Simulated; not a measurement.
Input and command of a plane-wave DFT calculation:

```yaml
crystal:
  lattice:
    - [5.1877580165, 0.0, 0.0]
    - [-2.5938790082, 4.4927302309, 0.0]
    - [0.0, 0.0, 2.9406270102]
  atoms:
    - { symbol: Li, position: [0.0, 0.0, 0.5] }
    - { symbol: Sc, position: [0.3333333333, 0.6666666667, 0.0] }
    - { symbol: Sc, position: [0.6666666667, 0.3333333333, 0.0] }
basis:
  ecutwfc: 420
kpoints:
  mp_grid: { grid: [12, 12, 16] }
hamiltonian:
  xc: pbe
scf:
  occupations: { method: gaussian, width: 0.1 }
output:
  forces: true
  stress: true
  eigenvalues: true
relax:
  adjacent_minimum: "off"
  f_tol: 0.01
  max_steps: 80
  cell: { stress_tol: 0.05 }
```

```bash
dft run input.yaml --threads 1 --pin off --max-ram 2560MiB --backend cpu --events-out ev --progress --plain --runs-dir out
```

Processor: Arm Neoverse V1, 1 thread, on a host shared with other jobs.

Estimate time, memory and problem size.

About 62 s on 1 thread of Arm Neoverse V1, with other jobs on the host, peak memory 0.47 GiB. It solves 17 bands at 171 k points (the mesh reduced by the symmetry that the task leaves, which can be less than the crystal's) with about 1299 plane waves (on the last cell), in 30 SCF iterations over 5 ionic steps.
